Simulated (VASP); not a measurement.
# CoO, DFT+U run: which settings are enough?

CoO, R3m (no. 160), 4 atoms in the cell. R2SCAN, DFT+U; PAW potentials Co, O (PBE set). VASP 6.6.1.

Wanted: pressure within 0.5 GPa; gap within 0.02 eV; site moments within 0.02 μB; forces within 0.01 eV/Å.

U: 2 eV on Co d; Moments started: antiparallel; LDAUTYPE: 2.

POSCAR:
```
CoO
1.0
    1.6022198417     -2.7751261707      0.0000000000
    1.6022198417      2.7751261707      0.0000000000
    0.0000000000      1.8500841138      5.1329417806
Co O
2 2
Direct
    0.4994891600      0.5005108400      0.4984674800
    0.9994891600      0.0005108400      0.9984674800
    0.3755105150      0.6244894850      0.1265315450
    0.8755105150      0.1244894850      0.6265315450
```

The series start from LMAXMIX: 4; Density mixing: linear for magnets; Electronic algorithm: Normal; k-point spacing (1/Å): 0.35; Cutoff (eV): 430; Precision mode: Accurate. Each series keeps the choices made before it, and each single choice may use up half of a tolerance.

## LMAXMIX

| LMAXMIX | Pressure (GPa) | Gap (eV) | Site moments, largest deviation (μB) | Forces, largest deviation (eV/Å) | SCF iterations |
|---|---|---|---|---|---|
| 4 | 2.74 | 1.274 | 0.000 | 0.000 | 18 |
| 2 | 2.76 | 1.274 | 0.000 | 0.000 | 18 |

Chosen: 4.

## Density mixing

| Density mixing | Pressure (GPa) | Gap (eV) | Site moments, largest deviation (μB) | Forces, largest deviation (eV/Å) | SCF iterations |
|---|---|---|---|---|---|
| linear for magnets | 2.74 | 1.274 | 0.000 | 0.000 | 18 |
| default | 2.74 | 1.274 | 0.000 | 0.001 | 19 |
| AMIX 0.2, AMIX_MAG 0.8 | 2.74 | 1.274 | 0.000 | 0.000 | 22 |

Chosen: linear for magnets.

## Electronic algorithm

| Electronic algorithm | Pressure (GPa) | Gap (eV) | Site moments, largest deviation (μB) | Forces, largest deviation (eV/Å) | SCF iterations |
|---|---|---|---|---|---|
| Normal | 2.74 | 1.274 | 0.000 | 0.000 | 18 |
| Fast | 2.73 | 1.274 | 0.000 | 0.001 | 20 |
| All | 2.82 | 1.273 | 0.000 | 0.000 | 24 |
| Damped | 2.75 | 1.274 | 0.000 | 0.001 | 32 |

Chosen: Normal.

## k-point spacing (1/Å)

| k-point spacing (1/Å) | Pressure (GPa) | Gap (eV) | Site moments, largest deviation (μB) | Forces, largest deviation (eV/Å) | SCF iterations |
|---|---|---|---|---|---|
| 0.6 | 2.83 | 1.325 | 0.002 | 0.004 | 18 |
| 0.45 | 2.76 | 1.325 | 0.000 | 0.001 | 18 |
| 0.35 | 2.74 | 1.274 | 0.000 | 0.000 | 18 |
| 0.27 | 2.75 | 1.293 | 0.000 | 0.000 | 18 |
| 0.2 (reference) | 2.74 | 1.283 | 0.000 | 0.000 | 18 |

Chosen: 0.35, the loosest value from which every tighter one stays within half of the tolerance.

## Cutoff (eV)

| Cutoff (eV) | Pressure (GPa) | Gap (eV) | Site moments, largest deviation (μB) | Forces, largest deviation (eV/Å) | SCF iterations |
|---|---|---|---|---|---|
| 300 | -27.21 | 1.231 | 0.002 | 0.011 | 18 |
| 360 | -6.19 | 1.258 | 0.002 | 0.012 | 18 |
| 430 | 2.74 | 1.274 | 0.000 | 0.000 | 18 |
| 520 | 4.60 | 1.274 | 0.000 | 0.002 | 18 |
| 700 (reference) | 4.41 | 1.277 | 0.000 | 0.000 | 18 |

Chosen: 520.

## Precision mode

| Precision mode | Pressure (GPa) | Gap (eV) | Site moments, largest deviation (μB) | Forces, largest deviation (eV/Å) | SCF iterations | Time (s) |
|---|---|---|---|---|---|---|
| Accurate | 4.60 | 1.274 | 0.000 | 0.000 | 18 | 102 |
| Normal | 4.59 | 1.273 | 0.000 | 0.004 | 18 | 68 |

Chosen: Normal, the fastest of those that stay within half of the tolerance.

## All choices together

| Input | Pressure (GPa) | Gap (eV) | Site moments, largest deviation (μB) | Forces, largest deviation (eV/Å) | Time (s) |
|---|---|---|---|---|---|
| chosen settings | 4.59 | 1.273 | 0.001 | 0.006 | 68 |
| reference settings throughout | 4.41 | 1.287 | 0.000 | 0.000 | 699 |

The tolerance is met.

Values of the reference run: Site moments: 2.634, -2.634, -0.087, 0.087 μB.

## The input

INCAR:
```
SYSTEM = CoO
PREC = Normal
ENCUT = 520
EDIFF = 1E-6
NELM = 200
ALGO = Normal
ISMEAR = 0
SIGMA = 0.05
LREAL = .FALSE.
LASPH = .TRUE.
LMAXMIX = 4
LORBIT = 11
LWAVE = .FALSE.
LCHARG = .FALSE.
METAGGA = R2SCAN
LMIXTAU = .TRUE.
ISPIN = 2
MAGMOM = 3 -3 0 0
ISIF = 2
AMIX = 0.2
BMIX = 1E-4
AMIX_MAG = 0.8
BMIX_MAG = 1E-4
LDAU = .TRUE.
LDAUTYPE = 2
LDAUL = 2 -1
LDAUU = 2 0
LDAUJ = 0 0
LDAUPRINT = 1
```

KPOINTS:
```
Automatic mesh
0
Gamma
  7 7 4
  0 0 0
```

Commands:
```
cat potpaw_PBE.64/Co/POTCAR potpaw_PBE.64/O/POTCAR > POTCAR
mpirun -np 4 vasp_std > vasp.out
```

Limits: this is another structure than the stable one of the compound; the series keep one set of starting moments; the moments are antiparallel here, which needn't be the real order.

The chosen input took VASP 6.6.1 68 s on 4 cores (Intel Xeon Platinum 8259CL @ 2.50GHz (Skylake/Cascade Lake)), a shared host.

## An input that fails: mixing far too strong

What the run shows: internal error in RAD_INT: RHOPS /= RHOAE If you are not a developer, you should not encounter this problem. Please submit a bug report.

Changes against the starting input:
```
- NELM = 200
- AMIX = 0.2
- BMIX = 0.0001
- AMIX_MAG = 0.8
- BMIX_MAG = 0.0001
+ NELM = 60
+ AMIX = 1.5
+ BMIX = 3
+ AMIX_MAG = 3.0
+ BMIX_MAG = 3
+ IMIX = 1
```
